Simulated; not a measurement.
A crystal relaxed with r2SCAN in a PAW code has space group Fm-3m (No. 225) and a = 4.038 Å.

```json
{"atom": "Al", "site": "4a", "x": "0.0000", "y": "0.0000", "z": "0.0000"}
{"atom": "Xx", "site": "4b", "x": "0.5000", "y": "0.0000", "z": "0.0000"}
```

With r2SCAN the valence top lies at Γ and the conduction bottom at X, 5.52 eV higher; the smallest vertical gap, at Γ, is 6.53 eV. The HSE06 gap is indirect, 6.08 eV (Γ to X), below the direct gap of 7.27 eV at Γ. Meshes: r2SCAN 10×10×10, HSE06 8×8×8. r2SCAN's ε∞ is 4.7 in all directions.

Question: Which element is Xx?
A. As
B. Sb
C. N
D. P

Answer: C. Xx is N: rocksalt AlN. Around Al lie 6 N at 2.02 Å; around N lie 6 Al at 2.02 Å.

No spin polarisation and no zero-point or thermal motion; the cell was built from a prototype and may be hypothetical.

The meshes of the hybrids are coarse, so their gaps aren't converged to the digits shown.

Cost: 8 timed runs behind this (inputs of 2 atoms) needed 1.1 to 36 s of wall time each (median 5.9 s), on 2 threads of Arm Neoverse N1. The hosts were shared, so the times are rough. The program was a development build.
